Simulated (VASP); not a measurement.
# AgI (Fm-3m) in VASP: notebook, part 2 of 2

VASP 6.6.1.

## Step 3: Single point, PBEsol

This run uses another cell than the first one, of 21.27 Å³/atom, 0.703 times its volume.

INCAR reads:

```
PREC = Accurate ; ENCUT = 520
EDIFF = 1E-6 ; ISMEAR = -1
SIGMA = 0.0627 ; LREAL = F
LASPH = T ; NELM = 80
ALGO = Normal ; ISIF = 2
LWAVE = F ; LCHARG = F
GGA = PS ; NBANDS = 16
```

KPOINTS reads:

```
regular mesh
0
Gamma
  7 7 7
```

POSCAR reads:

```
AgI
1.0
    0.0000000000      2.7705503510      2.7705503510
    2.7705503510      0.0000000000      2.7705503510
    2.7705503510      2.7705503510      0.0000000000
Ag I
1 1
Direct
    0.5000000000      0.5000000000      0.5000000000
    0.0000000000      0.0000000000      0.0000000000
```

Potentials or basis: VASP PAW PBE potentials, release 64 (Ag, I).

On the command line:

```bash
$ cat potpaw_PBE.64/Ag/POTCAR potpaw_PBE.64/I/POTCAR > POTCAR
$ mpirun -np 1 vasp_std > vasp.out
```

OUTCAR:

```text
PREC = Accurate
   ENCUT = 520
   EDIFF = 1E-6
   ISMEAR = -1
   LREAL = F
   LASPH = T
   NELM = 80
   ISIF = 2
   GGA = PS

 ion  position               nearest neighbor table
   1  0.500  0.500  0.500-   2 2.77   2 2.77   2 2.77   2 2.77   2 2.77   2 2.77
   2  0.000  0.000  0.000-   1 2.77   1 2.77   1 2.77   1 2.77   1 2.77   1 2.77

  LATTYP: Found a face centered cubic cell.
 ALAT       =     5.5411007020

  Lattice vectors:

 A1 = (   0.0000000000,   2.7705503510,   2.7705503510)
 A2 = (   2.7705503510,   0.0000000000,   2.7705503510)
 A3 = (   2.7705503510,   2.7705503510,   0.0000000000)

Analysis of symmetry for initial positions (statically):
=====================================================================
 Subroutine PRICEL returns:
 Original cell was already a primitive cell.

 Routine SETGRP: Setting up the symmetry group for a
 face centered cubic supercell.

 Subroutine GETGRP returns: Found 48 space group operations
 (whereof 48 operations were pure point group operations)
 out of a pool of 48 trial point group operations.

[... 155 lines left out ...]

  energy without entropy =       -4.80172436  energy(sigma->0) =       -4.80499080

 E-fermi :   9.3102     XC(G=0): -11.2611

 val. band max:        9.1944565181   @ k =  -0.2857   0.1429   0.0000
 cond. band min:       9.8279326022   @ k =  -0.4286   0.4286   0.0000
 fundamental gap:      0.6334760840
 Fermi energy:         9.3101979506

 k-point     1 :       0.0000    0.0000    0.0000
  band No.  band energies     occupation
      1      -6.0787      2.00000
      2       4.2978      2.00000
      3       4.2978      2.00000
      4       4.3378      2.00000
      5       4.3378      2.00000
      6       4.3378      2.00000
[... 357 lines left out ...]
      3       3.0598      2.00000
      4       3.2667      2.00000
      5       4.8795      2.00000
      6       4.8962      2.00000
[... 8 lines left out ...]
     15      20.6756      0.00000
     16      24.0279      0.00000

------------------------ aborting loop because EDIFF is reached ----------------------------------------

  FORCE on cell =-STRESS in cart. coord.  units (eV):
  Direction    XX          YY          ZZ          XY          YZ          ZX
  --------------------------------------------------------------------------------------
  -------------------------------------------------------------------------------------
  Total        5.2824117      5.2824117      5.2824117      0.0000000      0.0000000     -0.0000000
  in kB      198.9824125    198.9824125    198.9824125      0.0000000      0.0000000     -0.0000000
  external PRESSURE =     198.9824125 kB  Pullay stress =       0.0000000 kB

 VOLUME and BASIS-vectors are now :
 -----------------------------------------------------------------------------
  energy-cutoff  :      520.00
  volume of cell :       42.53
      direct lattice vectors                 reciprocal lattice vectors
     0.000000000  2.770550351  2.770550351    -0.180469559  0.180469559  0.180469559
     2.770550351  0.000000000  2.770550351     0.180469559 -0.180469559  0.180469559
     2.770550351  2.770550351  0.000000000     0.180469559  0.180469559 -0.180469559

 POSITION                                       TOTAL-FORCE (eV/Angst)
 -----------------------------------------------------------------------------------
      2.77055      2.77055      2.77055         0.000000      0.000000      0.000000
      0.00000      0.00000      0.00000        -0.000000     -0.000000     -0.000000
 -----------------------------------------------------------------------------------
    total drift:                                0.000000      0.000000      0.000000

  FREE ENERGIE OF THE ION-ELECTRON SYSTEM (eV)
  ---------------------------------------------------
  free  energy   TOTEN  =        -4.8082572510 eV

  energy  without entropy=       -4.8017243558  energy(sigma->0) =       -4.80499080
```

OSZICAR:

```text
N       E                     dE             d eps       ncg     rms          rms(c)
DAV:   1     0.886747421916E+02    0.88675E+02   -0.84915E+03   640   0.101E+03
DAV:   2    -0.280047083527E+01   -0.91475E+02   -0.85299E+02   784   0.213E+02
DAV:   3    -0.499882884701E+01   -0.21984E+01   -0.21941E+01   792   0.338E+01
DAV:   4    -0.501247881910E+01   -0.13650E-01   -0.13649E-01   792   0.306E+00
DAV:   5    -0.501265663651E+01   -0.17782E-03   -0.17782E-03   816   0.347E-01    0.121E+01
DAV:   6    -0.481657698374E+01    0.19608E+00   -0.55022E-01   744   0.104E+01    0.813E+00
DAV:   7    -0.481040873078E+01    0.61683E-02   -0.54088E-02   720   0.148E+00    0.279E+00
DAV:   8    -0.480838042910E+01    0.20283E-02   -0.84423E-04   816   0.249E-01    0.437E-01
DAV:   9    -0.480825697533E+01    0.12345E-03   -0.21709E-04   832   0.163E-01    0.100E-01
DAV:  10    -0.480825725102E+01   -0.27569E-06   -0.92040E-06   856   0.300E-02
   1 F= -.48082573E+01 E0= -.48049908E+01  d E =-.653290E-02
```

Run time: 14 s. Hardware: 1 thread of Intel Xeon Platinum 8488C (Sapphire Rapids), shared host; peak memory 0.17 GiB.

Results:

- Free energy: -4.8083 eV
- Pressure: 19.9 GPa
- Band gap on the k mesh: none (metal or under the smearing width)

Caveat: so large a pressure means that the cell lies far from this level's equilibrium, or that cutoff or potentials fall short; the potentials were made for another functional, which shifts forces and pressure.
